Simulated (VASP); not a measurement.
Crystal: BeSe.

```
CELL_PARAMETERS angstrom
3.57864 0.00000 0.00000
-1.78932 3.09919 0.00000
0.00000 0.00000 7.22827
ATOMIC_POSITIONS crystal
Be 0.33333 0.66667 0.25000
Be 0.66667 0.33333 0.75000
Se 0.66667 0.33333 0.25000
Se 0.33333 0.66667 0.75000
```

The cell was built by a generator and needn't be a form met in nature.

The cell isn't the ideal one: hydrostatic strain -2.4%.

Base run:

| Item | Value |
| --- | --- |
| Program | VASP 6.6.1 |
| Functional | r2SCAN |
| Potentials or basis | VASP PAW PBE potentials, release 64 (Be, Se) |
| Cutoff | 520 eV |
| k mesh | 12 × 12 × 4 |
| Occupations | gaussian, width 0.01 eV |
| Spin | no spin polarisation |

Its results: band gap on the k mesh 3.88 eV, indirect (least direct gap 4.11 eV); pressure 5.2 GPa.

Q: The run is repeated on the same cell with these changes: functional from r2SCAN to HSE06; k mesh from 12 × 12 × 4 to 6 × 6 × 2. What comes out?

A: Band gap on the k mesh 4.58 eV, indirect (least direct gap 4.76 eV); pressure 4.8 GPa.

Several settings changed at once, so the effect can't be laid on one alone.

Caveats: some runs use coarse meshes; the PAW data sets were made with another functional, which shifts forces and pressure a little; this functional lacks dispersion, which binds the layers, so the pressure and a relaxed spacing across them are unreliable (some runs).

A k mesh can miss the band edges.

Wall times with 4 atoms in the input: r2SCAN single point, 3.3 min; HSE06 single point, 19 min. They ran on one MPI rank of Intel Xeon Platinum 8488C (Sapphire Rapids). Launch command: `mpirun -np 1 vasp_std > vasp.out`. Each time covers all that its run computed. The hosts were shared, so the times are rough.
